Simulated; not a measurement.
MgO, NiAs type, relaxed with r2SCAN, was run in a PAW code under altered settings. All numbers are computed, without spin polarisation but where a row says otherwise.

```
CELL_PARAMETERS angstrom
2.92306 0.00000 0.00000
-1.46153 2.53144 0.00000
0.00000 0.00000 5.09210
ATOMIC_POSITIONS crystal
Mg 0.00000 0.00000 0.00000
Mg 0.00000 0.00000 0.50000
O 0.33333 0.66667 0.25000
O 0.66667 0.33333 0.75000
```

The base run's other keys:
```yaml
kpoints:
  mp_grid: { grid: [9, 9, 4] }
hamiltonian:
  xc: pbe
scf:
  occupations: { method: fixed }
  n_extra_bands: 5
```

It takes 6 iterations with 713 plane waves at 420 eV and 36 k points, and leaves a mean stress of +5.66 GPa. The gap over this mesh is 4.470 eV. It ran on 4 threads of Arm Neoverse V1 (shared host).

Outcomes, with energy and stress as changes against the base:
```
                                    setting            outcome  ΔF (meV/atom)  Δ mean stress (GPa)  gap on the mesh (eV)  iterations  wall time
           scf.mixing.preconditioner: resta          converged            0.0                 0.00                 4.470           6     0.51 s
           scf.occupations: fermi_dirac 0.2          converged            0.0                 0.00                 4.470           6     0.52 s
                             accuracy: high          converged            0.0                 0.00                 4.470           8      0.6 s
                         scf.mixing.ndim: 2          converged            0.0                 0.00                 4.470           6     0.49 s
            kpoints.mp_grid.grid: [8, 8, 1]          converged            -21                -0.91                 4.495           6      0.3 s
            kpoints.mp_grid.grid: [2, 2, 2]          converged           +239                +2.67                 4.326           6     0.24 s
                          basis.ecutwfc: 40            refused              –                    –                     –           –     0.04 s
                    scf.occupations: cold 4          converged           +810                -3.00                 4.569           6     0.55 s
     scf.occupations: methfessel_paxton 1.5          converged           +0.8                -0.15                 4.469           4     0.58 s
                         basis.ecutwfc: 300  converged, warned           +237                +1.39                 4.315           6     0.39 s
                     hamiltonian.xc: pbesol          converged              –                -4.39                 4.359           6     0.55 s
hamiltonian.xc: r2scan (cutoff then 500 eV)          converged              –                -5.64                 5.340           6      1.2 s
```
A dash marks a value that wasn't obtained or can't be compared. Stress is positive in compression. The base took 0.51 s.

- kpoints.mp_grid.grid: [2, 2, 2]. The free energy moves by +239 meV an atom, the mean stress by +2.67 GPa (single components by up to 6.6) and the gap on the mesh by -0.144 eV (to 4.326). The mesh is too coarse.
- basis.ecutwfc: 40. It is rejected at once. Error: inconsistent input (scf.n_extra_bands, basis.ecutwfc, kpoints): n_bands = 21 exceeds the smallest per-k basis n_pw = 18 (k-point 12, counted from 0 among those solved) — raise basis.ecutwfc or lower scf.n_extra_bands
- scf.occupations: cold 4. The free energy moves by +810 meV an atom, the mean stress by -3.00 GPa and the gap on the mesh by +0.099 eV (to 4.569). The term −TS is +1040 meV an atom, of a sign that arises since this scheme's broadening is partly negative. A width of 4 eV moves electrons across a gap of 4.47 eV: this is no longer the ground state.
- basis.ecutwfc: 300. 405 plane waves in place of 713. The free energy moves by +237 meV an atom, the mean stress by +1.39 GPa and the gap on the mesh by -0.155 eV (to 4.315). The basis is too small: these are errors of the cutoff. Warned: cutoff below recommended.
- hamiltonian.xc: r2scan. The cutoff follows the functional, from 420 to 500 eV. The mean stress moves by -5.64 GPa and the gap on the mesh by +0.870 eV (to 5.340). It's another functional on the same cell, so totals aren't comparable.

Within 1 meV an atom, 0.1 GPa and 0.005 eV of the base stay: scf.mixing.preconditioner: resta; scf.occupations: fermi_dirac 0.2; accuracy: high; scf.mixing.ndim: 2.
